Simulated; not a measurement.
**Formation energy of Ti2O**

```
Ti O
1.0
     2.97926    0.00000    0.00000
    -1.48963    2.58011    0.00000
     0.00000    0.00000    4.80423
Ti O
2 1
Cartesian
  1.4896 0.8600 1.2786
  0.0000 1.7201 3.5257
  0.0000 0.0000 0.0000
```

The cell comes from a relaxation on PAW files under the same functional, begun from a database entry that needn't be the ground state.

Level of theory: DFT with PBE, scalar-relativistic, in the program; a Γ-centred 14×14×8 k mesh, Fermi–Dirac smearing of 0.05 eV, no spin polarisation. LAPW: all electrons, basis error target 0.5 meV/atom; PAW: frozen-core files, cutoff 420 eV; crystal datasets: all electrons, by PAW datasets that the program makes for each cell.

The elements are taken as O O2 gas, Ti hcp, each relaxed on PAW files under the same functional and computed by the same method as the compound; zero-point and thermal terms are left out.

(1) What is the formation energy by LAPW, and how far do the other methods lie from it?

(2) Give the LAPW value for one formula unit in kJ/mol.

Results:

(1) -1.799 eV/atom; PAW -2.0 meV/atom; crystal datasets 0.0 meV/atom. The compound is bound against these elements; other compounds of the system weren't compared.

(2) -1.799 eV/atom × 3 atoms × 96.485 kJ/(mol·eV) = -520.7 kJ/mol, at zero temperature and without zero-point motion.

Timing: 3 timed runs behind this (inputs of 3 atoms) needed 5.2 to 72 s of wall time each, on one thread of Intel Xeon Platinum 8488C (Sapphire Rapids). Launch command: `dft run input.yaml --threads 1 --pin off --max-ram 3072MiB --backend cpu --events-out ev --progress --plain --runs-dir out`. The hosts were shared, so the times are rough. The program was a development build.
